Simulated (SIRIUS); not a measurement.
Set up this calculation in SIRIUS 7.10.0, as the native input.

```yaml
Task: single point
Functional: PBE
Potentials_or_basis: PseudoDojo 0.4.1 PBE standard (scalar relativistic)
Cutoff: 1127 eV
Density_cutoff: 4507 eV
k_mesh: 11 × 11 × 7
Occupations: fermi-dirac, width 0.05 eV
Spin: no spin polarisation
Libxc_names: "[\"XC_GGA_X_PBE\", \"XC_GGA_C_PBE\"]"
Energy_tol: 1e-08 Ha
Density_tol: 1e-06
Mixer: anderson
Mixing_beta: 0.7
Max_scf: 100
Radial_cutoff_for_the_potentials'_integrals: 6.5 bohr
```

Crystal: NbW.

```
CELL_PARAMETERS angstrom
2.80065 0.00000 0.00000
-1.40033 2.42543 0.00000
0.00000 0.00000 3.99328
ATOMIC_POSITIONS crystal
Nb 0.33333 0.66667 0.00000
W 0.66667 0.33333 0.50000
```

The cell was built by a generator and needn't be a form met in nature.

The input as run:

sirius.json

```json
{
  "control": {
    "processing_unit": "cpu",
    "verbosity": 2,
    "num_bands_to_print": 22,
    "print_forces": true,
    "print_stress": true
  },
  "parameters": {
    "electronic_structure_method": "pseudopotential",
    "xc_functionals": ["XC_GGA_X_PBE", "XC_GGA_C_PBE"],
    "gk_cutoff": 9.1,
    "pw_cutoff": 18.2,
    "ngridk": [11, 11, 7],
    "shiftk": [0, 0, 0],
    "smearing": "fermi_dirac",
    "smearing_width": 0.0018374661,
    "num_bands": 22,
    "num_mag_dims": 0,
    "num_dft_iter": 100,
    "energy_tol": 1e-08,
    "density_tol": 1e-06
  },
  "iterative_solver": {
    "type": "davidson",
    "min_tolerance": 1e-09,
    "tolerance_scale": [0.1, 0.25]
  },
  "mixer": {
    "type": "anderson",
    "beta": 0.7,
    "max_history": 8
  },
  "settings": {
    "tol_ne": 1e-10,
    "pseudo_grid_cutoff": 6.5
  },
  "unit_cell": {
    "lattice_vectors": [
      [5.292462056748, 0.0, 0.0],
      [-2.646231018926, 4.583406579171, 0.0],
      [0.0, 0.0, 7.546207050726]
    ],
    "atom_coordinate_units": "lattice",
    "atom_types": ["Nb", "W"],
    "atom_files": {
      "Nb": "Nb.json",
      "W": "W.json"
    },
    "atoms": {
      "Nb": [
        [0.33333333, 0.66666667, 0.0]
      ],
      "W": [
        [0.66666667, 0.33333333, 0.5]
      ]
    }
  }
}
```

Potentials or basis: PseudoDojo 0.4.1 PBE standard (scalar relativistic).

The run is started by

```sh
$ upf_to_json Nb.upf
$ upf_to_json W.upf
$ OMP_NUM_THREADS=1 sirius.scf --input=sirius.json --output=out.json --task=0
```

Results of the run:

```yaml
Pressure: 87.0 GPa
Band_gap_on_the_k_mesh: none (metal or under the smearing width)
```

Caveat: the pressure on the cell as given is tens of GPa.

Run time: 91 s on 1 thread of Arm Neoverse V1, with other jobs on the host, peak memory 0.55 GiB.
